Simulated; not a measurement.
**Ba3MgTa2O9: ¹⁸¹Ta NMR of the central transition**

Cell: a computed structure from the Materials Project (it need not be an observed phase) whose atoms were relaxed with PBE, the cell held.

Space group P-3m1 (No. 164); a = 5.8434, c = 7.1787 Å, γ = 120.00°.

| site | Wyckoff | site symmetry | x | y | z |
| --- | --- | --- | --- | --- | --- |
| Ba1 | 2d | 3m. | 0.3333 | 0.6667 | 0.6647 |
| Ba2 | 1a | -3m. | 0.0000 | 0.0000 | 0.0000 |
| Mg | 1b | -3m. | 0.0000 | 0.0000 | 0.5000 |
| Ta | 2d | 3m. | 0.3333 | 0.6667 | 0.1770 |
| O7 | 6i | .m. | 0.8276 | 0.1724 | 0.6758 |
| O13 | 3e | .2/m. | 0.5000 | 0.0000 | 0.0000 |

One atom of each set is listed.

The numbers come from a DFT calculation (r2SCAN, plane waves and PAW, scalar-relativistic, 500 eV cutoff, Γ-centred 5×5×3 k-points, Fermi–Dirac smearing 0.02 eV).

¹⁸¹Ta has I = 7/2 and Q = 3170 mb (Pyykkö 2018); at 21.1 T its Larmor frequency is ν₀ = 108.9 MHz (from the bare nuclear moment; shielding lowers the observed one by a per cent or two). Only the quadrupole interaction is simulated: positions count from each site's isotropic chemical shift, and shift anisotropy, dipolar and J coupling are left out.

Simulated pattern of one Ta site (static powder, Gaussian broadening 400 kHz):

```
offset (kHz)  height
     -5271.1       5
     -4905.0      79
     -4538.8     100
     -4172.7      64
     -3806.6      51
     -3440.4      45
     -3074.3      41
     -2708.2      38
     -2342.0      36
     -1975.9      35
     -1609.8      33
     -1243.6      33
      -877.5      33
      -511.4      32
      -145.2      31
       220.9      26
       587.1      27
       953.2      29
      1319.3      32
      1685.5      36
      2051.6      45
      2417.7      71
      2783.9      56
      3150.0       4
```

Q: Which |C_Q| and η does the pattern imply?

A: The pattern spans 7575 kHz before broadening and its centre of gravity is at -1454 kHz, which fixes P_Q; the places of the horns and steps fix η. That gives P_Q = 249 MHz, |C_Q| = 249 MHz and η = 0.00. The sign of C_Q can't be read from the pattern.

An axis of threefold or higher order runs through Ta, so V_zz lies along it and η is zero.

With ν_Q/ν₀ up to 0.16, terms beyond second order are no longer negligible.

At this cell the principal stresses reach 5 GPa in size with r2SCAN, which can matter for small gradients. The largest force is 0.3 eV/Å, so the atoms aren't at the calculated equilibrium and relaxing them would move these values. Without spin–orbit coupling the gradients at and beside Ta can be off by some per cent, at some sites by more. With these PAW files V_zz is typically within 2 to 3 % of all-electron values, but misses above 10 % occur on Ta.

Cost: the run behind this (15 atoms in its input) took 36 s of wall time on one thread of Arm Neoverse V2. Command: `dft run input.yaml --threads 1 --pin off --max-ram 2560MiB --backend cpu --events-out ev --progress --plain --runs-dir out`. The host was shared with other jobs. The program was a development build.
